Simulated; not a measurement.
**GaN (F-43m): how far a G0W0 gap depends on its settings**

How well converged is a G0W0 gap of GaN in the zincblende structure?

The runs shown are made with an electronic-structure code. G0W0, plane waves. Spin-unpolarised throughout; all numbers are computed.

## 1. The system as given

The cell was relaxed beforehand with r2SCAN.

It is cubic, F-43m (No. 216); conventional cell a = 4.498 Å, 11.37 Å³ an atom. Around Ga lie 4 N at 1.95 Å; around N lie 4 Ga at 1.95 Å.

The structure in full:

```
Ga N
1.0
     0.00000    2.24895    2.24895
     2.24895    0.00000    2.24895
     2.24895    2.24895    0.00000
Ga N
1 1
Cartesian
  0.0000 0.0000 0.0000
  1.1245 1.1245 1.1245
```

## 2. From LDA, 8 empty bands, 80 eV

File input.yaml:

```yaml
crystal:
  lattice:
    - [0.0, 2.2489525415, 2.2489525415]
    - [2.2489525415, 0.0, 2.2489525415]
    - [2.2489525415, 2.2489525415, 0.0]
  atoms:
    - { symbol: Ga, position: [0.0, 0.0, 0.0] }
    - { symbol: "N", position: [0.25, 0.25, 0.25] }
kpoints:
  mp_grid: { grid: [4, 4, 4] }
hamiltonian:
  xc: lda
scf:
  occupations: { method: fixed }
gw:
  n_empty_bands: 8
  ecut_chi: 80
  qp_bands: [v1, c1]
  qp_kpoints: band_edges
  screening: { model: contour_deformation }
```

The run is started by

```
$ dft run input.yaml --threads 4 --pin off --max-ram 3686MiB --backend cpu --events-out ev --progress --plain --runs-dir out
```

The program printed, cut to the lines that bear on the results:

```text
Warning: RAYON_NUM_THREADS=4 ignored (pool sized by the plan → 4); use --threads N
[...]
Pseudopotentials: kind: paw
Pseudopotential: Ga, paw, valence charge 13, recommended cutoff 420 eV (normal), Ga.paw
Pseudopotential: N, paw, valence charge 5, recommended cutoff 420 eV (normal), N.paw
Functional definition: SPW92
[...]
Crystal: 2 atoms, lattice volume = 22.749 Å³
Basis set: ecut = 420 eV, 459 PW (Γ)
Bands: 13, of which v1, the nominal top of the filled ones, is band 9 counted from 1 (8 counted from 0)
Symmetry: 24 space group operations
Space group: F-43m (ITA 216), of the structure as read, at distance tolerance 2.8e-5 Å
k-points: 8 of 64 (time reversal used)
[...]
SCF iter   1: F=—  HF=-4082.013560 eV  |F-HF|=—  |Δ(HF+E_count)|=         —  Δρ=1.04e-2  dr2=2.16e-2  ethr=1.77e-3  ⟨swp⟩=4.1  Hψ=475  notcnv=0  defer=13
[...]
SCF iter   6: F=-4082.006925 eV  HF=-4082.006925 eV  |F-HF|=2.43e-9  |Δ(HF+E_count)|=   9.66e-9  Δρ=6.41e-6  dr2=4.46e-9  ethr=5.56e-10  ⟨swp⟩=3.8  Hψ=365  notcnv=0
[...]
NSCF: frozen V_eff on 8 k-points
G₀W₀ screening: q 1/8
G₀W₀ screening: q 2/8 (q-point 5)
G₀W₀ screening: q 3/8 (q-point 6)
G₀W₀ screening: q 4/8 (q-point 2)
G₀W₀ screening: q 5/8 (q-point 4)
G₀W₀ screening: q 6/8 (q-point 8)
G₀W₀ screening: q 7/8 (q-point 3)
G₀W₀ screening: q 8/8 (q-point 7)
G₀W₀ self-energy: k 1/4
G₀W₀ self-energy: k 2/4
G₀W₀ self-energy: k 3/4
G₀W₀ self-energy: k 4/4
NSCF: frozen V_eff on 1 k-points
SCF converged after 6 iterations
[...]
  gw.qp_kpoints: band_edges: 4 of 8 stored k-points solved, in 1 pass; an edge of the gap read off the rows below is read off those points alone
    valence top: of the k-points left out ik 5 came nearest to being solved in a further pass, in band 9 (counted from 1, as in the quasiparticle table): it holds the edge there only if its correction is more favourable than any solved in that band by at least 1.053 eV; those differ by 0.213 eV
    conduction bottom: of the k-points left out ik 3 came nearest to being solved in a further pass, in band 10 (counted from 1, as in the quasiparticle table): it holds the edge there only if its correction is more favourable than any solved in that band by at least 2.486 eV; those [...]
  `?` marks the rows in doubt; gw_qp.tsv's column doubts and the gw_qp event give each row's grounds
    ik  band        ε_KS         Σx   Σc(E_QP)       V_xc       Z   E_QP_lin       E_QP  E_QP is
     0     9      9.4202   -24.0778     3.9971   -20.4783  0.7549     9.8146     9.8178  root
     0    10     11.1672   -11.2413    -3.4821   -16.0982  0.7823    12.6486    12.5420  root ?
     1     9      8.8864   -23.4610     4.0675   -19.7547  0.7535     9.2448     9.2476  root
     1    10     13.4423   -10.8128    -3.5499   -16.2671  0.7780    15.2077    15.3468  root ?
     2     9      8.4298   -22.9765     4.1557   -19.1551  0.7515     8.7617     8.7642  root
     2    10     13.9609   -10.0737    -3.7430   -15.7814  0.7899    15.7823    15.9257  root ?
     6     9      6.6558   -21.2835     4.4052   -17.0630  0.7410     6.8396     6.8405  root
     6    10     12.6360    -8.7155    -3.5987   -13.4114  0.7997    13.7829    13.7332  root
```

It took 1.3 s on 4 threads of Arm Neoverse N1, shared host; peak memory 0.26 GiB.

The run ends with 2.72 eV on its mesh, which is not to be quoted. So few empty bands can't build the screening or the self-energy.

## 3. From PBE, 60 empty bands, 80 eV, plasmon_pole_fit_frequency 5

Changes to input.yaml since step 2:

```diff
@@ -11,3 +11,3 @@
 hamiltonian:
-  xc: lda
+  xc: pbe
 scf:
@@ -15,3 +15,3 @@
 gw:
-  n_empty_bands: 8
+  n_empty_bands: 60
   ecut_chi: 80
@@ -19,2 +19,3 @@
   qp_kpoints: band_edges
-  screening: { model: contour_deformation }
+  screening: { model: godby_needs }
+  plasmon_pole_fit_frequency: 5
```

The run is started by

```
$ dft run input.yaml --threads 4 --pin off --max-ram 3686MiB --backend cpu --events-out ev --progress --plain --runs-dir out
```

The program printed, cut to the lines that bear on the results:

```text
Warning: RAYON_NUM_THREADS=4 ignored (pool sized by the plan → 4); use --threads N
[...]
[... 3 set-up lines as earlier in the session ...]
Functional definition: PBE
[...]
Crystal: 2 atoms, lattice volume = 22.749 Å³
Basis set: ecut = 420 eV, 459 PW (Γ)
Bands: 13, of which v1, the nominal top of the filled ones, is band 9 counted from 1 (8 counted from 0)
[... 2 set-up lines as earlier in the session ...]
k-points: 8 of 64 (time reversal used)
[...]
SCF iter   1: F=—  HF=-4167.830037 eV  |F-HF|=—  |Δ(HF+E_count)|=         —  Δρ=2.79e-3  dr2=1.93e-3  ethr=1.77e-3  ⟨swp⟩=4.1  Hψ=475  notcnv=0  defer=13
[...]
    conduction bottom: of the k-points left out ik 3 came nearest to being solved in a further pass, in band 10 (counted from 1, as in the quasiparticle table): it holds the edge there only if its correction is more favourable than any solved in that band by at least 2.394 eV; those [...]
    ik  band        ε_KS         Σx   Σc(E_QP)       V_xc       Z   E_QP_lin       E_QP  E_QP is
     0     9      9.7898   -24.1383     3.6425   -20.3010  0.7430     9.5946     9.5950  root
     0    10     11.5259   -11.1239    -3.8854   -15.7178  0.7719    12.2390    12.2344  root
     1     9      9.2634   -23.5237     3.7245   -19.5645  0.7419     9.0280     9.0286  root
     1    10     13.8664   -10.7527    -4.2772   -15.8751  0.7669    14.7188    14.7115  root
     2     9      8.8113   -23.0370     3.8224   -18.9532  0.7403     8.5491     8.5499  root
     2    10     14.4406    -9.9621    -4.5111   -15.2825  0.7776    15.2567    15.2498  root
     6     9      7.0560   -21.3358     4.1309   -16.8127  0.7333     6.6618     6.6638  root
     6    10     13.1077    -8.5906    -3.9961   -12.8491  0.7872    13.3708    13.3702  root
```

Wall time 2.5 s (4 threads of Arm Neoverse N1, shared host); peak memory 0.3 GiB.

On its 4×4×4 mesh the gap goes from 1.74 eV (PBE) to 2.64 eV, a shift of +0.90 eV, with 60 empty bands and a screening cutoff of 80 eV. The renormalisation factors Z of the two edge bands lie between 0.73 and 0.79.

## 4. From PBE, 90 empty bands, 110 eV

Changes to input.yaml since step 3:

```diff
@@ -15,4 +15,4 @@
 gw:
-  n_empty_bands: 60
-  ecut_chi: 80
+  n_empty_bands: 90
+  ecut_chi: 110
   qp_bands: [v1, c1]
@@ -20,2 +20 @@
   screening: { model: godby_needs }
-  plasmon_pole_fit_frequency: 5
```

The run is started by

```
$ dft run input.yaml --threads 4 --pin off --max-ram 3686MiB --backend cpu --events-out ev --progress --plain --runs-dir out
```

The program printed, cut to the lines that bear on the results:

```text
Warning: RAYON_NUM_THREADS=4 ignored (pool sized by the plan → 4); use --threads N
[...]
[... 4 set-up lines as earlier in the session ...]
[...]
Crystal: 2 atoms, lattice volume = 22.749 Å³
Basis set: ecut = 420 eV, 459 PW (Γ)
Bands: 13, of which v1, the nominal top of the filled ones, is band 9 counted from 1 (8 counted from 0)
[... 2 set-up lines as earlier in the session ...]
k-points: 8 of 64 (time reversal used)
[...]
SCF iter   1: F=—  HF=-4167.830037 eV  |F-HF|=—  |Δ(HF+E_count)|=         —  Δρ=2.79e-3  dr2=1.93e-3  ethr=1.77e-3  ⟨swp⟩=4.1  Hψ=475  notcnv=0  defer=13
[...]
    conduction bottom: of the k-points left out ik 3 came nearest to being solved in a further pass, in band 10 (counted from 1, as in the quasiparticle table): it holds the edge there only if its correction is more favourable than any solved in that band by at least 2.390 eV; those [...]
    ik  band        ε_KS         Σx   Σc(E_QP)       V_xc       Z   E_QP_lin       E_QP  E_QP is
     0     9      9.7898   -24.1383     3.3633   -20.3010  0.7880     9.3147     9.3159  root
     0    10     11.5259   -11.1239    -4.0692   -15.7178  0.8172    12.0518    12.0506  root
     1     9      9.2634   -23.5237     3.4274   -19.5645  0.7881     8.7300     8.7315  root
     1    10     13.8664   -10.7527    -4.4715   -15.8751  0.8136    14.5191    14.5172  root
     2     9      8.8113   -23.0370     3.5085   -18.9532  0.7873     8.2341     8.2360  root
     2    10     14.4406    -9.9621    -4.7258   -15.2825  0.8250    15.0367    15.0351  root
     6     9      7.0560   -21.3358     3.7645   -16.8127  0.7851     6.2937     6.2974  root
     6    10     13.1077    -8.5906    -4.1839   -12.8491  0.8346    13.1823    13.1823  root
```

Wall time 3.1 s (4 threads of Arm Neoverse N1, shared host); peak memory 0.35 GiB.

With 90 empty bands and 110 eV for the screening, the 4×4×4 mesh shows 1.74 eV for PBE and 2.73 eV for the quasiparticles (+0.99 eV). The renormalisation factors Z of the two edge bands lie between 0.79 and 0.83.

## 5. From PBE, 120 empty bands, 150 eV

Changes to input.yaml since step 4:

```diff
@@ -15,6 +15,6 @@
 gw:
-  n_empty_bands: 90
-  ecut_chi: 110
+  n_empty_bands: 120
+  ecut_chi: 150
   qp_bands: [v1, c1]
   qp_kpoints: band_edges
-  screening: { model: godby_needs }
+  screening: { model: contour_deformation }
```

The run is started by

```
$ dft run input.yaml --threads 4 --pin off --max-ram 3686MiB --backend cpu --events-out ev --progress --plain --runs-dir out
```

The program printed, cut to the lines that bear on the results:

```text
Warning: RAYON_NUM_THREADS=4 ignored (pool sized by the plan → 4); use --threads N
[...]
[... 4 set-up lines as earlier in the session ...]
[...]
Crystal: 2 atoms, lattice volume = 22.749 Å³
Basis set: ecut = 420 eV, 459 PW (Γ)
Bands: 13, of which v1, the nominal top of the filled ones, is band 9 counted from 1 (8 counted from 0)
[... 2 set-up lines as earlier in the session ...]
k-points: 8 of 64 (time reversal used)
[...]
SCF iter   1: F=—  HF=-4167.830037 eV  |F-HF|=—  |Δ(HF+E_count)|=         —  Δρ=2.79e-3  dr2=1.93e-3  ethr=1.77e-3  ⟨swp⟩=4.1  Hψ=475  notcnv=0  defer=13
[...]
    conduction bottom: of the k-points left out ik 3 came nearest to being solved in a further pass, in band 10 (counted from 1, as in the quasiparticle table): it holds the edge there only if its correction is more favourable than any solved in that band by at least 2.507 eV; those [...]
    ik  band        ε_KS         Σx   Σc(E_QP)       V_xc       Z   E_QP_lin       E_QP  E_QP is
     0     9      9.7898   -24.1383     3.2283   -20.3010  0.7496     9.1699     9.1809  root
     0    10     11.5259   -11.1239    -4.1946   -15.7178  0.7795    11.9292    11.9252  root
     1     9      9.2634   -23.5237     3.3051   -19.5645  0.7486     8.5959     8.6092  root
     1    10     13.8664   -10.7527    -4.6204   -15.8751  0.7743    14.3753    14.3683  root
     2     9      8.8113   -23.0370     3.3952   -18.9532  0.7470     8.1075     8.1227  root
     2    10     14.4406    -9.9621    -4.8415   -15.2825  0.7858    14.9258    14.9194  root
     6     9      7.0560   -21.3358     3.7125   -16.8127  0.7382     6.2209     6.2454  root
     6    10     13.1077    -8.5906    -4.1922   -12.8491  0.7967    13.1741    13.1740  root
```

Run time: 5.1 s. Hardware: 4 threads of Arm Neoverse N1, shared host; peak memory 0.38 GiB.

With 120 empty bands and 150 eV for the screening, the 4×4×4 mesh shows 1.74 eV for PBE and 2.74 eV for the quasiparticles (+1.00 eV). The renormalisation factors Z of the two edge bands lie between 0.74 and 0.80.

## 6. Results

```
start  potentials   frequencies  empty bands  cutoff (eV)   mesh  Kohn-Sham gap (eV)  G0W0 gap (eV)
  PBE         PAW  pole at 5 eV           60           80  4×4×4                1.74           2.64
  PBE         PAW          pole           90          110  4×4×4                1.74           2.73
  PBE         PAW          full          120          150  4×4×4                1.74           2.74
```

Gaps are those on each run's own mesh. Runs that failed or were set aside have no row.

What this shows: Over the runs in the table the G0W0 gap on the mesh spans 2.64 to 2.74 eV, and the shift from the starting levels +0.90 to +1.01 eV; where more than one setting differs between two runs, no single one explains their difference. No extrapolation in bands, cutoff or mesh was made for G0W0.
